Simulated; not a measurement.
Here is an unrelaxed guess for Ca₄O.

```cif
data_structure
_symmetry_space_group_name_H-M 'P 1'
_symmetry_Int_Tables_number 1
_cell_length_a 5.4739
_cell_length_b 5.4739
_cell_length_c 5.4739
_cell_angle_alpha 109.471
_cell_angle_beta 109.471
_cell_angle_gamma 109.471
_cell_volume 126.26
loop_
_atom_site_label
_atom_site_type_symbol
_atom_site_fract_x
_atom_site_fract_y
_atom_site_fract_z
_atom_site_occupancy
Ca1 Ca 0.00000 0.65750 0.00000 1
Ca2 Ca 0.34250 0.34250 0.34250 1
Ca3 Ca 0.00000 0.00000 0.65750 1
Ca4 Ca 0.65750 0.00000 0.00000 1
O1 O 0.00000 0.00000 0.00000 1
```

Theory: DFT PBE, scalar-relativistic, plane waves, PAW. Cutoff 420 eV; k points 4×4×4 on the computed 5-atom cell (Γ-centred); Gaussian smearing, width 0.10 eV; no spin polarisation.

Energies over the elements count from the elements' standard structures at the same level (O₂ as a molecule), with no fitted energy shifts.

Problem. Estimate its pressure, forces and energy as it stands.

Solution. The pressure is 24.9 GPa (it wants to expand), the largest force is 6.36 eV/Å, and the energy is −0.10 eV/atom against the elements. The shortest distance is 1.87 Å.

Problem. How much does it gain on relaxing, and where does it end?

Solution. Relaxing gains about 0.82 eV/atom (the start's value is from the coarse mesh, so the gain is rough) in 11 ionic steps and ends at −0.92 eV/atom on the finer mesh. The symmetry stays I-43m (No. 217). The volume per atom grows by 45.3 %, from 25.3 to 36.7 Å³. The shortest distance goes from 1.87 Å (Ca–O) to 2.22 Å (Ca–O). Conventional cell: a = 7.158 Å. Around Ca lie 1 O at 2.22 Å, 3 Ca at 3.62 Å and 6 Ca at 3.86 Å; O is surrounded by 4 Ca at 2.22 Å.

The last run used an 8×8×8 mesh for its 5-atom cell and Gaussian smearing of 0.10 eV. The relaxation can't lower the symmetry of the start. A structure relaxed within its symmetry needn't be a true minimum.

Wall-clock times with 5 atoms in the input, where recorded: PBE single point (3 runs), 2.5 to 13 s each; PBE cell relaxation (2 runs), 24 to 38 s each. They ran on one thread of Arm Neoverse V1. Launch command: `dft run input.yaml --threads 1 --pin off --max-ram 2048MiB --backend cpu --events-out ev --progress --plain --runs-dir out`. The times give a sense of scale, and aren't a controlled comparison. The hosts were shared, so the times are rough. The program was a development build.
